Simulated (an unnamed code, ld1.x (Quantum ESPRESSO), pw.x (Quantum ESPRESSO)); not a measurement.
# boron: does the TM potential hold in the solid?

* Element: boron
* Generator: ld1.x (Quantum ESPRESSO) 7.5
* Type: norm-conserving Troullier–Martins (Kleinman–Bylander form)
* Functional: PBE
* Relativity: scalar-relativistic
* Frozen core: [He]
* Valence charge: 3
* Reference configuration: 2s2 2p1
* Partial waves: 2s (bound): rc 1.05 bohr; 3d channel at 0.5 Ry: rc 3.05 bohr; 2p (bound): rc 3.05 bohr
* Local potential: the p channel
* Core correction: none

Crystal test: fcc B in pw.x 7.5, no spin, 18³ k-points, Fermi–Dirac smearing 0.01 Ry, cutoffs 135/540 Ry. The lattice is a test structure that the element need not adopt, and mesh and smearing are coarse.

pw.x input:

```
&control
  calculation='scf', prefix='x', pseudo_dir='./', outdir='./tmp', tstress=.true., disk_io='none'
/
&system
  ibrav=0, nat=1, ntyp=1, ecutwfc=135, ecutrho=540, nbnd=8,
  occupations='smearing', smearing='fd', degauss=0.01
/
&electrons
  conv_thr=1e-09, mixing_beta=0.4, electron_maxstep=70
/
ATOMIC_SPECIES
B 1.0 B.UPF
CELL_PARAMETERS angstrom
  0.00000000 1.43403007 1.43403007
  1.43403007 0.00000000 1.43403007
  1.43403007 1.43403007 0.00000000
ATOMIC_POSITIONS crystal
B 0.0000 0.0000 0.0000
K_POINTS automatic
18 18 18 0 0 0
```

```bash
pw.x < B.scf.in > B.scf.out
```

**Question.** How does the run end?

**Answer.** It converges; the pressure is 41.33 GPa against -0.40 GPa from all-electron LAPW. The largest radius (3.05 bohr) exceeds half the bond length (1.92 bohr), so the spheres overlap, which is one possible source of error among others. This is a poor potential for the solid. The log shows:

```
     using ibrav=0 with symmetry is DISCOURAGED, use correct ibrav instead
     lattice parameter (alat)  =       3.8324  a.u.
     unit-cell volume          =      39.8017 (a.u.)^3
     number of electrons       =         3.00
     number of Kohn-Sham states=            8
     kinetic-energy cutoff     =     135.0000  Ry
     charge density cutoff     =     540.0000  Ry
     scf convergence threshold =      1.0E-09
     Exchange-correlation= PBE
     number of k points=   195  Fermi-Dirac smearing, width (Ry)=  0.0100
     iteration #  1     ecut=   135.00 Ry     beta= 0.40
     total energy              =      -5.46527854 Ry
     estimated scf accuracy    <       0.00266708 Ry
     iteration #  2     ecut=   135.00 Ry     beta= 0.40
     total energy              =      -5.46595162 Ry
     estimated scf accuracy    <       0.00095963 Ry
     iteration #  3     ecut=   135.00 Ry     beta= 0.40
     total energy              =      -5.46601521 Ry
     estimated scf accuracy    <       0.00000085 Ry
     iteration #  4     ecut=   135.00 Ry     beta= 0.40
     total energy              =      -5.46601580 Ry
     estimated scf accuracy    <       0.00000021 Ry
     iteration #  5     ecut=   135.00 Ry     beta= 0.40
     total energy              =      -5.46601581 Ry
     estimated scf accuracy    <          2.4E-09 Ry
     iteration #  6     ecut=   135.00 Ry     beta= 0.40
     the Fermi energy is    14.7304 ev
!    total energy              =      -5.46601582 Ry
     estimated scf accuracy    <          3.4E-10 Ry
     smearing contrib. (-TS)   =      -0.00089299 Ry
     The total energy is F=E-TS. E is the sum of the following terms:
     one-electron contribution =       4.33137449 Ry
     hartree contribution      =       0.01449769 Ry
     xc contribution           =      -2.19754212 Ry
     ewald contribution        =      -7.61345288 Ry
     convergence has been achieved in   6 iterations
          total   stress  (Ry/bohr**3)                   (kbar)     P=      413.27
     Message from routine punch:
     Nothing written, as per user request (disk_io='none')
```

Run time: one of the runs behind this took 0.74 s (wall time) on one thread of Arm Neoverse V2. The host was shared with other jobs, which can slow a run.
